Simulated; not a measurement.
As started on a P site in chalcopyrite CdSiP2, 64 atoms, charge 0

All numbers come from an electronic-structure code (PAW, plane waves, no spin–orbit coupling) at the single k point (¼, ¼, ¼) without its symmetry partners. The atoms were relaxed with PBEsol in a fixed cell; other functionals are single points on those atoms unless said otherwise. The valence top and gap of the host come from its small cell on a dense mesh, with the band extrema sought between the mesh points, lined up by the mean potential, PBEsol gap 1.24 eV, HSE06 gap 2.00 eV, r²SCAN gap 1.59 eV.

Cell: a = 11.289 Å, b = 11.289 Å, c = 10.501 Å, α = 90.00°, β = 90.00°, γ = 90.00°.

Nearest atoms after relaxation, from the placed atom (for vacancies from the middle of the vacant sites): Si at 2.33 Å, Si at 2.34 Å, Cd at 2.60 Å, Cd at 2.61 Å.

Chemical potentials μ are those of reference phases of the elements at zero temperature by the same functional (the usual solids, diamond for C, grey Sn, and the molecules H2, N2, O2, F2, Cl2, Br2 and S8).

```
functional  E(defect) − E(host) − Σ nμ + q·E_VBM (eV)  monopole (eV)  alignment (eV)  formation energy at E_F = VBM (eV)  moment (μB)            wall time, shared host
    PBEsol                                       0.26           0.00            0.00                                0.26  0 (no spin)  5 s on NVIDIA GB200 (relaxation)
```

(1) Estimate the formation energy and moment that HSE06 gives on these atoms.

HSE06 one-electron levels near the gap (the ten most localised at most), from the host's valence top:

```
level (eV)  spin  filling  atoms sharing it  element of the atom with most weight
     -0.27  both     2.00              34.4                                spread
     -0.16  both     2.00              33.6                                spread
```

r²SCAN one-electron levels near the gap (the ten most localised at most), from the host's valence top:

| level (eV) | spin | filling | atoms sharing it | element of the atom with most weight |
| --- | --- | --- | --- | --- |
| -0.29 | both | 2.00 | 33.2 | spread |
| -0.25 | both | 2.00 | 34.2 | spread |
| -0.14 | both | 2.00 | 35.3 | spread |

All elements are taken at their own reference at once; growth conditions shift these energies, within the limits that competing phases set.

One k point and a cell of this size can leave errors of several tenths of an eV in such numbers.

Results:

(1) 0.25 eV at E_F = VBM, moment 0 (no spin). r²SCAN gives 0.26 eV.
